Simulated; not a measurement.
These are results of an electronic-structure code, DFT PBE, scalar-relativistic, plane waves, PAW, not measurements. Each cell gets a short relaxation within its symmetry: 420 eV, a coarse mesh through Γ, smearing of 0.15 eV, at most 16 steps to 0.08 eV/Å and 0.8 GPa. Magnetic atoms start with parallel moments. Energies are free energies per atom, good to about 0.1 eV/atom between metallic cells, end volumes are rough, and groups of ends are read at 0.1 Å.

Two trial cells of Mn3AlN3, not yet relaxed:

A.

```xyz
7
Lattice="4.4666 0.0000 0.0000 0.0000 4.4666 0.0000 0.0000 0.0000 4.4666" Properties=species:S:1:pos:R:3 pbc="T T T"
Mn    2.2333    0.0000    0.0000
Mn    0.0000    2.2333    0.0000
Mn    0.0000    0.0000    2.2333
Al    2.2333    2.2333    2.2333
N     2.2333    2.2333    0.0000
N     0.0000    2.2333    2.2333
N     2.2333    0.0000    2.2333
```

B.

```xyz
7
Lattice="3.1289 1.8065 2.7826 -3.1289 1.8065 2.7826 0.0000 -3.6130 2.7826" Properties=species:S:1:pos:R:3 pbc="T T T"
Mn    0.0000    1.8065    2.7826
Mn   -1.5645   -0.9032    2.7826
Mn    1.5645   -0.9032    2.7826
Al    0.0000    0.0000    0.0000
N     0.0000   -1.8065    1.3913
N     1.5645    0.9032    1.3913
N    -1.5645    0.9032    1.3913
```

Question: Does the order of the two change on relaxation?

Answer: As given, A is lower by 0.16 eV/atom. Relaxed, both fall into the same structure. A goes from Pm-3m at 12.7 Å³/atom to Pm-3m at 9.4 Å³/atom and gains 0.38 eV/atom. B goes from R-3m at 13.5 Å³/atom to Pm-3m at 9.4 Å³/atom and gains 0.55 eV/atom. The closest pair in A goes from Al–N and Mn–N at 2.23 Å to Al–N and Mn–N at 2.02 Å. The closest pair in B goes from Al–N and Mn–N at 2.28 Å to Al–N and Mn–N at 2.02 Å. At the end, in A: Mn is surrounded by 4 N at 2.02 Å, 4 Al at 2.85 Å and 8 Mn at 2.85 Å; Al has 6 N at 2.02 Å and 12 Mn at 2.85 Å; around N lie 2 Al at 2.02 Å and 4 Mn at 2.02 Å.

Other magnetic orders may lie lower.

Time and hardware: of two of the runs behind this (PBE cell relaxation; inputs of 7 atoms), the shorter needed 11 s of wall time and the longer 33 s, on one thread of Intel Xeon Platinum 8124M (Skylake/Cascade Lake). Launch command: `dft run input.yaml --threads 1 --pin off --max-ram 2560MiB --backend cpu --events-out ev --progress --plain --runs-dir out`. The hosts were shared, and the program was a development build.
